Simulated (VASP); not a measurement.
The system is GdSe.

```
CELL_PARAMETERS angstrom
0.00000 2.88550 2.88550
2.88550 0.00000 2.88550
2.88550 2.88550 0.00000
ATOMIC_POSITIONS crystal
Gd 0.50000 0.50000 0.50000
Se 0.00000 0.00000 0.00000
```

The cell comes from a database or a generator and needn't be the stable form of this composition.

Base run:

```yaml
Program: VASP 6.6.1
Functional: r2SCAN
Potentials_or_basis: VASP PAW PBE potentials, release 64 (Gd, Se)
Cutoff: 520 eV
k_mesh: 6 × 6 × 6
Occupations: gaussian, width 0.05 eV
Spin: no spin polarisation
Hubbard_terms: Gd f U = 4.0 eV, J = 0.7 eV
```

Its results: band gap on the k mesh none (metal or under the smearing width); pressure 2.2 GPa.

Task: The run is repeated on the same cell with these changes: spin from no spin polarisation to collinear spin, typed start; further incar settings from ALGO = Normal; EDIFF = 1e-06; NBANDS = 19 to ALGO = Normal; EDIFF = 1e-06; NBANDS = 23. What comes out?

Result: Band gap on the k mesh none (metal or under the smearing width); pressure 2.4 GPa; net moment 7.09 μB per cell; site moments Gd +6.83; Se -0.05 μB.

Caveats: the PAW data sets were made with another functional, which shifts forces and pressure a little; U without spin polarisation on a metal has little footing (some runs); spin-orbit coupling is left out, which moves the levels of the heavy elements (some runs); a cell with one magnetic atom can't hold antiferromagnetic order, which such compounds often take (some runs).

Cost: of two timed runs behind this (r2SCAN+U single point; inputs of 2 atoms), the shorter took 68 s of wall time and the longer 2.1 min, on one MPI rank of Intel Xeon Platinum 8488C (Sapphire Rapids). Launch command: `mpirun -np 1 vasp_std > vasp.out`. The hosts were shared with other jobs, which can slow a run.
